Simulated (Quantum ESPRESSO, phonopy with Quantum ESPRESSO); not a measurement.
# SiC (P6_3mc): a volume series of phonon spectra, part 6 of 10

Which modes of SiC drive its thermal expansion?

Quantum ESPRESSO 7.5; DFT PBE, scalar-relativistic, plane waves, GBRV ultrasoft pseudopotentials.

So far. Step 5 (Zone-centre response): The Born charges sum to zero within 0.0034 e; the rest is removed before use. Acoustic frequencies in this log differ from zero by the error of the sum rule, which ph.x does not impose. Step 6 (Forces on a displaced cell): At this level the gap is 2.55 eV on the k-mesh of the self-consistent run, which can miss the band edges.

## Step 8: Phonons, V/V0 1

This step: DFT PBE, scalar-relativistic, plane waves, GBRV ultrasoft pseudopotentials (phonopy with Quantum ESPRESSO 4.10.0 / 7.5).

Elapsed: 8.8 min, on 8 threads of Arm Neoverse V2, shared host; 69 min of CPU time.

Numbers from this step:

- point group: 6mm
- highest frequency: 945.9 cm⁻¹
- Debye temperature from the second moment: 1153 K
- lowest frequency on the path: -1.5 cm⁻¹
- zero-point energy: 0.4311 eV/cell

Phonopy, LO-TO term from ph.x's tensors. The phonon branches at the labelled points (cm⁻¹):

| point | branch 1 | branch 2 | branch 3 | branch 4 | branch 9 | branch 10 | branch 11 | branch 12 |
| --- | --- | --- | --- | --- | --- | --- | --- | --- |
| Γ | -1 | 0 | 1 | 257 | 751 | 780 | 817 | 946 |
| halfway | 176 | 209 | 314 | 336 | 756 | 769 | 809 | 909 |
| M | 258 | 337 | 358 | 430 | 755 | 766 | 825 | 836 |
| halfway | 326 | 350 | 397 | 430 | 772 | 773 | 815 | 822 |
| K | 382 | 382 | 410 | 473 | 791 | 794 | 798 | 798 |
| halfway | 228 | 237 | 350 | 365 | 755 | 773 | 808 | 893 |
| Γ | -2 | 0 | 2 | 257 | 751 | 780 | 817 | 946 |
| halfway | 108 | 108 | 209 | 242 | 774 | 774 | 845 | 925 |
| A | 193 | 193 | 193 | 193 | 761 | 761 | 891 | 891 |
| halfway | 263 | 263 | 307 | 307 | 761 | 761 | 862 | 862 |
| L | 319 | 319 | 320 | 320 | 767 | 767 | 812 | 812 |
| halfway | 295 | 295 | 398 | 398 | 763 | 763 | 800 | 800 |
| H | 288 | 288 | 465 | 465 | 772 | 772 | 783 | 783 |
| halfway | 295 | 295 | 312 | 312 | 761 | 761 | 852 | 852 |
| A | 193 | 193 | 193 | 193 | 761 | 761 | 891 | 891 |
| jump to L | 319 | 319 | 320 | 320 | 767 | 767 | 812 | 812 |
| halfway | 279 | 320 | 349 | 374 | 753 | 767 | 818 | 828 |
| M | 258 | 337 | 358 | 430 | 755 | 766 | 825 | 836 |
| jump to H | 288 | 288 | 465 | 465 | 772 | 772 | 783 | 783 |
| halfway | 328 | 328 | 431 | 476 | 786 | 789 | 789 | 789 |
| K | 382 | 382 | 410 | 473 | 791 | 794 | 798 | 798 |

Harmonic. Thermo, by row:

| T (K) | F_vib (meV/atom) | S (J/mol-atom/K) | C_V (J/mol-atom/K) |
| --- | --- | --- | --- |
| 0 | 107.8 | 0 | 0 |
| 50 | 107.8 | 0.089 | 0.306 |
| 100 | 107.6 | 0.845 | 2.411 |
| 150 | 106.8 | 2.383 | 5.431 |
| 200 | 105 | 4.374 | 8.539 |
| 250 | 102.2 | 6.593 | 11.39 |
| 300 | 98.17 | 8.891 | 13.81 |
| 350 | 92.97 | 11.17 | 15.77 |
| 400 | 86.61 | 13.39 | 17.33 |
| 450 | 79.12 | 15.5 | 18.57 |
| 500 | 70.56 | 17.51 | 19.55 |
| 550 | 60.99 | 19.41 | 20.33 |
| 600 | 50.46 | 21.21 | 20.97 |
| 650 | 39.02 | 22.91 | 21.48 |
| 700 | 26.73 | 24.52 | 21.91 |
| 750 | 13.63 | 26.04 | 22.26 |
| 800 | -0.24 | 27.49 | 22.56 |
| 850 | -14.85 | 28.86 | 22.81 |
| 900 | -30.15 | 30.17 | 23.03 |
| 950 | -46.11 | 31.42 | 23.21 |
| 1000 | -62.7 | 32.62 | 23.37 |

The modes has structure finer than the step of the table below, so its rows give means over 25 cm⁻¹, whole bins alone (the curve runs from -10 to 983 cm⁻¹). Peaks (cm⁻¹: height): C 758.0: 0.0793, 814.2: 0.0361; Si 296.0: 0.0214, 539.5: 0.0183, 758.0: 0.0217.

Phonopy on the run's constants, 21x21x11 mesh, Gaussian sigma 7.1 cm⁻¹. Table of modes by wavenumber; means over each step; values in 1/cm⁻¹/cell:

| wavenumber (cm⁻¹) | C | Si |
| --- | --- | --- |
| 25 | 2.4e-5 | 5.5e-5 |
| 50 | 7.6e-5 | 1.8e-4 |
| 75 | 1.9e-4 | 4.5e-4 |
| 100 | 3.3e-4 | 7.9e-4 |
| 125 | 5.0e-4 | 0.00124 |
| 150 | 7.6e-4 | 0.00192 |
| 175 | 0.00106 | 0.00279 |
| 200 | 0.00147 | 0.00401 |
| 225 | 0.00205 | 0.00585 |
| 250 | 0.00308 | 0.00930 |
| 275 | 0.00456 | 0.0153 |
| 300 | 0.00538 | 0.0201 |
| 325 | 0.00443 | 0.0176 |
| 350 | 0.00373 | 0.0157 |
| 375 | 0.00292 | 0.0129 |
| 400 | 0.00248 | 0.0119 |
| 425 | 0.00216 | 0.0116 |
| 450 | 0.00150 | 0.00812 |
| 475 | 0.00130 | 0.00594 |
| 500 | 0.00132 | 0.00673 |
| 525 | 0.00148 | 0.0129 |
| 550 | 0.00122 | 0.0176 |
| 575 | 6.0e-4 | 0.0123 |
| 600 | 9.7e-5 | 0.00196 |
| 625 | 3.8e-7 | 5.4e-6 |
| 650 | 0 | 0 |
| 675 | 0 | 0 |
| 700 | 1.9e-4 | 2.5e-5 |
| 725 | 0.0181 | 0.00342 |
| 750 | 0.0691 | 0.0179 |
| 775 | 0.0399 | 0.0106 |
| 800 | 0.0215 | 0.00207 |
| 825 | 0.0235 | 0.00236 |
| 850 | 0.0105 | 0.00192 |
| 875 | 0.00684 | 0.00181 |
| 900 | 0.00463 | 0.00152 |
| 925 | 0.00255 | 9.7e-4 |
| 950 | 3.9e-4 | 1.6e-4 |

No LO-TO term. The modes at Γ (shares of kinetic energy by element, %):

| mode | frequency (cm⁻¹) | symmetry | Si % | C % |
| --- | --- | --- | --- | --- |
| 1 | 0.0 | - | 70 | 30 |
| 2 | 0.0 | - | 70 | 30 |
| 3 | 0.0 | - | 70 | 30 |
| 4 | 256.6 | E2 | 74 | 26 |
| 5 | 256.6 | E2 | 74 | 26 |
| 6 | 585.4 | B1 | 100 | 0 |
| 7 | 744.6 | E2 | 26 | 74 |
| 8 | 744.6 | E2 | 26 | 74 |
| 9 | 751.2 | A1 | 30 | 70 |
| 10 | 779.8 | E1 | 30 | 70 |
| 11 | 779.8 | E1 | 30 | 70 |
| 12 | 817.0 | B1 | 0 | 100 |

Displacements in mode 4 (256.6 cm⁻¹), the largest set to 1:
```
Si1 -0.21 -1.00  0.00
Si2  0.21  1.00  0.00
C3   0.19  0.91  0.00
C4  -0.19 -0.91  0.00
```

Displacements in mode 9 (751.2 cm⁻¹), the largest set to 1:
```
Si1  0.00  0.00 -0.43
Si2  0.00  0.00 -0.43
C3   0.00  0.00  1.00
C4   0.00  0.00  1.00
```

No mode is imaginary beyond numerical noise along the path.

The time given is that of the 4 pw.x runs on displaced cells behind this step.

## Step 9: A cell at another volume, V/V0 1.015

The volume is fixed at the new value while shape and atoms relax, so that only the volume differs between members of the series.

This step: DFT PBE, scalar-relativistic, plane waves, GBRV ultrasoft pseudopotentials (Quantum ESPRESSO 7.5).

System of this step: SiC. Symmetry: P6_3mc, No. 186, hexagonal system. The conventional cell has a = 3.106 Å, b = 3.106 Å, c = 5.098 Å, α = 90.00°, β = 90.00°, γ = 120.00°. Si has 4 C at 1.90 to 1.92 Å nearest. C has 4 Si at 1.90 to 1.92 Å nearest. Farther neighbours are not listed.

File relax.in:

```
&CONTROL
  calculation   = 'vc-relax'
  prefix        = 'x'
  outdir        = './tmp'
  pseudo_dir    = './pseudo'
  tprnfor       = .true.
  tstress       = .true.
  forc_conv_thr = 2.0d-05
  etot_conv_thr = 1.0d-07
  nstep         = 40
/
&SYSTEM
  ibrav       = 0
  nat         = 4
  ntyp        = 2
  ecutwfc     = 45.0
  ecutrho     = 270.0
  occupations = 'fixed'
  nbnd        = 10
/
&ELECTRONS
  conv_thr         = 1.0d-11
  mixing_beta      = 0.7
  electron_maxstep = 100
/
&IONS
/
&CELL
  press_conv_thr = 0.1
  cell_dofree    = 'shape'
/
ATOMIC_SPECIES
 Si     28.0850  Si.upf
 C      12.0110  C.upf
CELL_PARAMETERS angstrom
     3.106176224    0.000000000    0.000000000
    -1.553088112    2.690027518    0.000000000
     0.000000000    0.000000000    5.097607930
ATOMIC_POSITIONS crystal
 Si     0.333333333   0.666666667   0.004583523
 Si     0.666666667   0.333333333   0.504583523
 C      0.333333333   0.666666667   0.380416477
 C      0.666666667   0.333333333   0.880416477
K_POINTS automatic
 12 12 6 0 0 0
```

Launch:

```
> OMP_NUM_THREADS=1 mpirun -n 8 pw.x -nk 8 -in relax.in > relax.out
```

The log of the run:

```text
[banner, memory and clock lines left out]
Program PWSCF v.7.5

     Message from routine setup:
     using ibrav=0 with symmetry is DISCOURAGED, use correct ibrav instead

     G-vector sticks info

     bravais-lattice index     =            0
     lattice parameter (alat)  =       5.8698  a.u.
     unit-cell volume          =     287.4391 (a.u.)^3
     number of atoms/cell      =            4
     number of atomic types    =            2
     number of electrons       =        16.00
[...]
atom    4 type  2   force =     0.00000000    0.00000000   -0.00000512

     Total force =     0.000010     Total SCF correction =     0.000000

     Computing stress (Cartesian axis) and pressure

          total   stress  (Ry/bohr**3)                   (kbar)     P=      -30.80
[...]
0.00000000  -0.00020935   0.00000000            0.00      -30.80        0.00
  -0.00000000  -0.00000000  -0.00020951           -0.00       -0.00      -30.82

     XML data file, charge density, pseudopotentials, collected wavefunctions
[key lines of the parts left out:]
!    total energy              =     -42.23367616 Ry
convergence has been achieved in  14 iterations
```

Elapsed: 10 s, on 8 MPI ranks; 81 s of CPU time.

Little changed from the start: no atom moved by 0.005 Å and no cell edge by 0.1 %.

After the last step pw.x solved the final cell once more on a basis chosen for it, which moves the energy without moving the atoms.

## Step 10: Ground state at this cell, V/V0 1.015

A tight ground state at this cell gives the energy of this member; its pressure is the stress at this cutoff, which can carry an offset from the finite basis.

File scf.in:

```
&CONTROL
  calculation = 'scf'
  prefix      = 'x'
  outdir      = './tmp'
  pseudo_dir  = './pseudo'
  tprnfor     = .true.
  tstress     = .true.
/
&SYSTEM
  ibrav       = 0
  nat         = 4
  ntyp        = 2
  ecutwfc     = 45.0
  ecutrho     = 270.0
  occupations = 'fixed'
  nbnd        = 10
/
&ELECTRONS
  conv_thr         = 1.0d-12
  mixing_beta      = 0.7
  electron_maxstep = 100
/
ATOMIC_SPECIES
 Si     28.0850  Si.upf
 C      12.0110  C.upf
CELL_PARAMETERS angstrom
     3.106042411    0.000000000    0.000000000
    -1.553021206    2.689911634    0.000000000
     0.000000000    0.000000000    5.098047162
ATOMIC_POSITIONS crystal
 Si     0.333333333   0.666666667   0.004571411
 Si     0.666666667   0.333333333   0.504571411
 C      0.333333333   0.666666667   0.380428589
 C      0.666666667   0.333333333   0.880428589
K_POINTS automatic
 12 12 6 0 0 0
```

Launch:

```
> OMP_NUM_THREADS=1 mpirun -n 8 pw.x -nk 8 -in scf.in > scf.out
```

The log of the run:

```text
[banner, memory and clock lines left out]
Program PWSCF v.7.5

     Message from routine setup:
     using ibrav=0 with symmetry is DISCOURAGED, use correct ibrav instead

     G-vector sticks info

     bravais-lattice index     =            0
     lattice parameter (alat)  =       5.8696  a.u.
     unit-cell volume          =     287.4391 (a.u.)^3
     number of atoms/cell      =            4
     number of atomic types    =            2
     number of electrons       =        16.00
[...]
atom    4 type  2   force =     0.00000000    0.00000000   -0.00000512

     Total force =     0.000010     Total SCF correction =     0.000000

     Computing stress (Cartesian axis) and pressure

          total   stress  (Ry/bohr**3)                   (kbar)     P=      -30.80
  -0.00020935  -0.00000000  -0.00000000          -30.80       -0.00       -0.00
  -0.00000000  -0.00020935  -0.00000000           -0.00      -30.80       -0.00
   0.00000000   0.00000000  -0.00020950            0.00        0.00      -30.82

     XML data file, charge density, pseudopotentials, collected wavefunctions
[key lines of the parts left out:]
!    total energy              =     -42.23367616 Ry
convergence has been achieved in  12 iterations
```

Run time: 4.4 s. Hardware: 8 MPI ranks.

At this level the gap is 2.34 eV on the k-mesh of the self-consistent run, which can miss the band edges.

## Step 11: Zone-centre response

In a polar crystal the Born charges and ε∞ give the long-range dipole term that a finite supercell misses. They are those of this k-mesh and were not tested on a denser one; where the gap is small they converge slowly, and the LO modes with them.

File ph.in:

```
phonons
&INPUTPH
  prefix = 'x'
  outdir = './tmp'
  fildyn = 'x.dyn'
  tr2_ph = 1.0d-18
  epsil  = .true.
/
0.000000000 0.000000000 0.000000000
```

scf.in is that of step 10.

Launch:

```
> OMP_NUM_THREADS=1 mpirun -n 8 ph.x -nk 8 -in ph.in > ph.out
```

The log of the run:

```text
[banner, memory and clock lines left out]
Program PHONON v.7.5

     ./tmp/x.save/

     IMPORTANT: XC functional enforced from input :
     Exchange-correlation= PBE
                           (   1   4   3   4   0   0   0)
     Any further DFT definition will be discarded
     Please, verify this is what you really want

     G-vector sticks info

     Reading collected, re-writing distributed wavefunctions in ./tmp/

     Number and degeneracy of irreps per q-point
       N         xq(1)         xq(2)         xq(3)   N irreps
[...]
**************************************************************************

     Mode symmetry, C_6v (6mm)  point group:

     freq (   1-   2) =         -4.4  [cm-1]   --> E_1             I+R
     freq (   3-   3) =         -4.1  [cm-1]   --> A_1             I+R
     freq (   4-   5) =        257.3  [cm-1]   --> E_2             R
     freq (   6-   6) =        576.8  [cm-1]   --> B_1
     freq (   7-   8) =        729.6  [cm-1]   --> E_2             R
     freq (   9-   9) =        738.2  [cm-1]   --> A_1             I+R
     freq (  10-  11) =        766.7  [cm-1]   --> E_1             I+R
     freq (  12-  12) =        803.1  [cm-1]   --> B_1
```

It took 1.7 min on 8 MPI ranks; 13 min of CPU time.

The Born charges sum to zero within 0.0034 e; the rest is removed before use. Acoustic frequencies in this log differ from zero by the error of the sum rule, which ph.x does not impose.

## Step 12: Forces on a displaced cell

One atom (for the harmonic constants) or a pair of atoms (for the cubic ones) is moved by a few hundredths of an ångström; the forces on all atoms give a column of force constants. The threshold is tight because the forces are small.

System of this step: SiC. The cell holds 32 atoms: 16 Si and 16 C. Its edges and angles: a = 6.212 Å, b = 6.212 Å, c = 10.196 Å, α = 90.0°, β = 90.0°, γ = 120.0°. It derives from SiC, repeated 2×2×2.

File disp-00001.in:

```
&CONTROL
  calculation = 'scf'
  prefix      = 'x'
  outdir      = './tmp'
  pseudo_dir  = './pseudo'
  tprnfor     = .true.
  disk_io     = 'none'
/
&SYSTEM
  ibrav       = 0
  nat         = 32
  ntyp        = 2
  ecutwfc     = 45.0
  ecutrho     = 270.0
  occupations = 'fixed'
  nbnd        = 66
/
&ELECTRONS
  conv_thr         = 1.0d-11
  mixing_beta      = 0.7
  electron_maxstep = 100
/
ATOMIC_SPECIES
 Si     28.0850  Si.upf
 C      12.0110  C.upf
CELL_PARAMETERS angstrom
     6.212084823    0.000000000    0.000000000
    -3.106042411    5.379823267    0.000000000
     0.000000000    0.000000000   10.196094324
ATOMIC_POSITIONS crystal
 Si     0.168341786   0.333333333   0.003960825
 Si     0.666666667   0.333333333   0.002285706
 Si     0.166666667   0.833333333   0.002285706
 Si     0.666666667   0.833333333   0.002285706
 Si     0.166666667   0.333333333   0.502285706
 Si     0.666666667   0.333333333   0.502285706
 Si     0.166666667   0.833333333   0.502285706
 Si     0.666666667   0.833333333   0.502285706
 Si     0.333333333   0.166666667   0.252285706
 Si     0.833333333   0.166666667   0.252285706
 Si     0.333333333   0.666666667   0.252285706
 Si     0.833333333   0.666666667   0.252285706
 Si     0.333333333   0.166666667   0.752285706
 Si     0.833333333   0.166666667   0.752285706
 Si     0.333333333   0.666666667   0.752285706
 Si     0.833333333   0.666666667   0.752285706
 C      0.166666667   0.333333333   0.190214294
 C      0.666666667   0.333333333   0.190214294
 C      0.166666667   0.833333333   0.190214294
 C      0.666666667   0.833333333   0.190214294
 C      0.166666667   0.333333333   0.690214294
 C      0.666666667   0.333333333   0.690214294
 C      0.166666667   0.833333333   0.690214294
 C      0.666666667   0.833333333   0.690214294
 C      0.333333333   0.166666667   0.440214294
 C      0.833333333   0.166666667   0.440214294
 C      0.333333333   0.666666667   0.440214294
 C      0.833333333   0.666666667   0.440214294
 C      0.333333333   0.166666667   0.940214294
 C      0.833333333   0.166666667   0.940214294
 C      0.333333333   0.666666667   0.940214294
 C      0.833333333   0.666666667   0.940214294
K_POINTS automatic
 4 4 2 0 0 0
```

Launch:

```
> OMP_NUM_THREADS=1 mpirun -n 2 pw.x -nk 2 -in disp-00001.in > disp-00001.out
```

The log of the run:

```text
[banner, memory and clock lines left out]
Program PWSCF v.7.5

     G-vector sticks info

     bravais-lattice index     =            0
     lattice parameter (alat)  =      11.7391  a.u.
     unit-cell volume          =    2299.5128 (a.u.)^3
     number of atoms/cell      =           32
     number of atomic types    =            2
     number of electrons       =       128.00
     number of Kohn-Sham states=           66
     kinetic-energy cutoff     =      45.0000  Ry
[...]
atom    1 type  1   force =    -0.00965213    0.00009536   -0.01595663
     atom    2 type  1   force =     0.00209037   -0.00070948   -0.00112410
     atom    3 type  1   force =     0.00069269   -0.00080672   -0.00075002
[...]
atom   31 type  2   force =     0.00092331   -0.00166164    0.00252637
     atom   32 type  2   force =    -0.00009736    0.00000079    0.00032480

     Total force =     0.021477     Total SCF correction =     0.000008
     Message from routine punch:
     Nothing written, as per user request (disk_io='none')
[key lines of the parts left out:]
!    total energy              =    -337.86868168 Ry
convergence has been achieved in  17 iterations
```

Run time: 8.8 min. Hardware: 2 MPI ranks.

## Step 13: Phonons, V/V0 1.015

This step: DFT PBE, scalar-relativistic, plane waves, GBRV ultrasoft pseudopotentials (phonopy with Quantum ESPRESSO 4.10.0 / 7.5).

The job ended after 9.1 min (8 threads; 71 min of CPU time).

No mode is imaginary beyond numerical noise along the path. The highest zone-centre mode (no LO–TO term) moved by -1.7 % for a volume change of +1.5 %.

The time given is that of the 4 pw.x runs on displaced cells behind this step.

## Step 14: Relaxing at fixed volume, V/V0 0.985

Each volume of the series is relaxed in shape and positions, since modes respond to internal strain as well.

This step: DFT PBE, scalar-relativistic, plane waves, GBRV ultrasoft pseudopotentials (Quantum ESPRESSO 7.5).

System of this step: SiC. It takes space group P6_3mc (No. 186, hexagonal). The conventional cell has a = 3.075 Å, b = 3.075 Å, c = 5.047 Å, α = 90.00°, β = 90.00°, γ = 120.00°. Nearest to Si lie 4 C at 1.88 to 1.90 Å. Nearest to C lie 4 Si at 1.88 to 1.90 Å. Farther neighbours are not listed.

Edit relax.in of step 9 so:

```diff
@@ -35,5 +35,5 @@
 CELL_PARAMETERS angstrom
-     3.106176224    0.000000000    0.000000000
-    -1.553088112    2.690027518    0.000000000
-     0.000000000    0.000000000    5.097607930
+     3.075266947    0.000000000    0.000000000
+    -1.537633474    2.663259300    0.000000000
+     0.000000000    0.000000000    5.046882098
 ATOMIC_POSITIONS crystal
```

Launch:

```
> OMP_NUM_THREADS=1 mpirun -n 8 pw.x -nk 8 -in relax.in > relax.out
```

The log of the run:

```text
[banner, memory and clock lines left out]
Program PWSCF v.7.5

     Message from routine setup:
     using ibrav=0 with symmetry is DISCOURAGED, use correct ibrav instead

     G-vector sticks info

     bravais-lattice index     =            0
     lattice parameter (alat)  =       5.8114  a.u.
     unit-cell volume          =     278.9434 (a.u.)^3
     number of atoms/cell      =            4
     number of atomic types    =            2
     number of electrons       =        16.00
[...]
atom    4 type  2   force =    -0.00000000   -0.00000000    0.00000046

     Total force =     0.000001     Total SCF correction =     0.000000

     Computing stress (Cartesian axis) and pressure

          total   stress  (Ry/bohr**3)                   (kbar)     P=       33.29
[...]
0.00000000   0.00022640   0.00000000            0.00       33.30        0.00
  -0.00000000  -0.00000000   0.00022620           -0.00       -0.00       33.28

     XML data file, charge density, pseudopotentials, collected wavefunctions
[key lines of the parts left out:]
!    total energy              =     -42.23359054 Ry
convergence has been achieved in  16 iterations
```

Run time: 11 s. Hardware: 8 MPI ranks.

Little changed from the start: no atom moved by 0.005 Å and no cell edge by 0.1 %.

After the last step pw.x solved the final cell once more on a basis chosen for it, which moves the energy without moving the atoms.

[end of part 6 of 10]

[Logs are printed without paths, hosts, clocks, repeated set-up lines and the standing remarks that a program may print on its own settings, such as how far it seeks lower states.]

[Hosts, paths, dates, database ids (printed as entryN), source tags and the programs' standing remarks are cut or masked in the printed files.]

[A step with changed settings may run another functional than the one named; its input shows which.]

[Of the runs on displaced cells, only some may be shown.]
